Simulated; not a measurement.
Free-standing sheet of SnSe (a trial structure of the puckered type), cell area 19.219 Å²:

```xyz
4
Lattice="4.5066 0.0000 0.0000 0.0000 4.2645 0.0000 0.0000 0.0000 30.0000" Properties=species:S:1:pos:R:3 pbc="T T F"
Sn    0.3063    1.0661   16.4303
Sn    2.5596    3.1984   13.5697
Se    2.2175    3.1984   16.2745
Se   -0.0359    1.0661   13.7255
```

These are results of an electronic-structure code, DFT PBE+D3(BJ), scalar-relativistic, plane waves, PAW, not measurements. Cutoff 420 eV; k points 6×8×1 on the computed 4-atom cell (Γ-centred); Gaussian smearing, width 0.02 eV; no spin polarisation. The sheet is isolated along c (Coulomb cut-off).

In an external field along +c, atoms held, its energy changes by -11.651 meV a cell at +0.2 V/Å and by -11.651 meV at −0.2 V/Å.

**Question.** What dipole and polarisability along c does the sheet have?

**Answer.** ΔE = −pF − αF²/2. The odd part gives p = −[ΔE(+F) − ΔE(−F)]/(2F) = 0.0000 e·Å a cell (none within the accuracy). The even part gives α = −[ΔE(+F) + ΔE(−F)]/F² = 0.5826 e·Å²/V.

**Question.** What thickness does that polarisability stand for?

**Answer.** α/(ε0·A) = 0.5826 × 180.95/19.219 = 5.48 Å. For a slab of thickness t and dielectric constant ε this equals t(1 − 1/ε), so it is the thickness over which the sheet would screen the field wholly.

**Question.** Predict the energy change at +0.35 V/Å.

**Answer.** −p·0.35 − α·0.35²/2 = -35.68 meV; the calculation gives -35.69 meV, so the response is still linear.

Cost: 4 runs of about 6.3 core-minutes in all, on Intel Xeon 6975P-C (Granite Rapids), Arm Neoverse V1 (shared hosts).

The vanishing dipole along c follows from symmetry: the two halves of the puckered sheet are related by an operation that reverses c, so their vertical Sn–Se dipoles cancel. This doesn't make the sheet non-polar. The coordinates have no inversion centre, and Sn and Se are offset along a in the same sense in both halves, which permits an in-plane polarisation that a field along c can't reveal.

The induced response is that of the electrons alone, probably carried largely by the diffuse Se p states and the Sn lone pairs. Depolarisation limits it: surface charge opposes the applied field, so the polarisability is governed mainly by the extent of the electron density and only weakly by the dielectric constant. The 5.48 Å is therefore a lower bound on the thickness of an equivalent dielectric slab, and it doesn't fix thickness and dielectric constant separately. Letting the ions relax would add a lattice contribution, so the static polarisability of the sheet should be somewhat larger.
